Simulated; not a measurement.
## What a trial cell of Cd₃O relaxes into

Theory: DFT PBE, scalar-relativistic, plane waves, PAW. Cutoff 420 eV, Gaussian smearing, Γ-centred meshes. Cell and atoms relax first on a coarse mesh, the cell is then made exact in the group found at 0.06 to 0.08 Å, and last on a converged mesh; the steps can't lower the symmetry of their start. No spin polarisation.

A trial structure of Cd₃O was built thus: random cell by space group and Wyckoff sites (P6_3/mcm, No. 193). The dimensions are guesses.

```
CELL_PARAMETERS angstrom
5.34627 0.00000 0.00000
-2.67313 4.63000 0.00000
0.00000 0.00000 6.74978
ATOMIC_POSITIONS crystal
Cd 0.29572 0.00000 0.25000
Cd 0.00000 0.29572 0.25000
Cd 0.70428 0.70428 0.25000
Cd 0.70428 0.00000 0.75000
Cd 0.00000 0.70428 0.75000
Cd 0.29572 0.29572 0.75000
O 0.00000 0.00000 0.00000
O 0.00000 0.00000 0.50000
```

Formation energies are uncorrected and refer to the elements' standard structures at the same level (O₂ as a molecule).

**Question.** Describe the relaxed structure.

**Answer.** The symmetry stays P6_3/mcm (No. 193). The volume per atom shrinks by 8.8 %, from 20.9 to 19.0 Å³. The shortest distance goes from 2.31 Å (Cd–O) to 2.42 Å (Cd–O). Conventional cell: a = 5.292 Å, c = 6.280 Å. Around Cd lie 2 O at 2.42 Å, 4 Cd at 2.99 Å, 2 Cd at 3.18 Å and 6 Cd at 3.53–3.64 Å; O is surrounded by 6 Cd at 2.42 Å.

```yaml
crystal:
  lattice:
    - [5.29227, 0.00000, 0.00000]
    - [-2.64613, 4.58324, 0.00000]
    - [0.00000, 0.00000, 6.28040]
  atoms:
    - { symbol: Cd, position: [0.34732, 0.00000, 0.25000] }
    - { symbol: Cd, position: [0.00000, 0.34732, 0.25000] }
    - { symbol: Cd, position: [0.65268, 0.65268, 0.25000] }
    - { symbol: Cd, position: [0.65268, 0.00000, 0.75000] }
    - { symbol: Cd, position: [0.00000, 0.65268, 0.75000] }
    - { symbol: Cd, position: [0.34732, 0.34732, 0.75000] }
    - { symbol: O, position: [0.00000, 0.00000, 0.00000] }
    - { symbol: O, position: [0.00000, 0.00000, 0.50000] }
```

**Question.** How does it come out in energy, and is it a metal?

**Answer.** The formation energy is −0.39 eV/atom. The gap on the 6×6×6 mesh of the 8-atom cell is 0 eV (a metal).

It lies below the elements, which doesn't yet make it stable against other compounds or structures.

The last run used Gaussian smearing of 0.10 eV. A later test with randomly moved atoms came back to the same energy, though modes that don't fit the test's cell weren't probed.

Wall time of the runs with 8 atoms in the input, where recorded: PBE single point (2 runs), 46 to 47 s each; PBE cell relaxation (2 runs), 41 to 85 s each. They ran on one thread of AMD EPYC 7R43 (Zen 3). Launch command: `dft run input.yaml --threads 1 --pin off --max-ram 2560MiB --backend cpu --events-out ev --progress --plain --runs-dir out`. Each time covers all that its run computed. The hosts were shared with other jobs. The program was a development build.
